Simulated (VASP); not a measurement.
CrN:

```
Cr N
1.0
     2.60648    0.00000    0.00000
     0.00000    2.60648    0.00000
     0.00000    0.00000    2.60648
Cr N
1 1
Cartesian
  0.0000 0.0000 0.0000
  1.3032 1.3032 1.3032
```

The cell comes from a database or a generator and needn't be the stable form of this composition.

Base run:

```yaml
Program: VASP 6.6.1
Functional: r2SCAN
Potentials_or_basis: VASP PAW PBE potentials, release 64 (Cr_pv, N)
Cutoff: 520 eV
k_mesh: 7 × 7 × 7
Occupations: gaussian, width 0.05 eV
Spin: collinear spin, ferromagnetic start
Starting_moments: "[3.0, 0.0] μB"
Hubbard_terms: Cr d U = 3 eV
```

Its results: band gap on the k mesh none (metal or under the smearing width); pressure 18.1 GPa; net moment 3.00 μB per cell; site moments Cr +3.62; N -0.56 μB.

Task: The run is repeated on the same cell with these changes: hubbard terms from Cr d U = 3 eV to Cr d U = 6 eV; further incar settings from ALGO = Normal; EDIFF = 1e-06 to ALGO = Normal; EDIFF = 1e-06; NBANDS = 20. What comes out?

Result: Band gap on the k mesh none (metal or under the smearing width); pressure 27.7 GPa; net moment 3.00 μB per cell; site moments Cr +3.86; N -0.75 μB.

Caveats: the PAW data sets were made with another functional, which shifts forces and pressure a little; a cell with one magnetic atom can't hold antiferromagnetic order, which such compounds often take.

Of two timed runs behind this (r2SCAN+U single point; inputs of 2 atoms), the shorter took 21 s of wall time and the longer 29 s, on one MPI rank of Intel Xeon 6975P-C (Granite Rapids). Launch command: `mpirun -np 1 vasp_std > vasp.out`. The hosts were shared, so the times are rough.
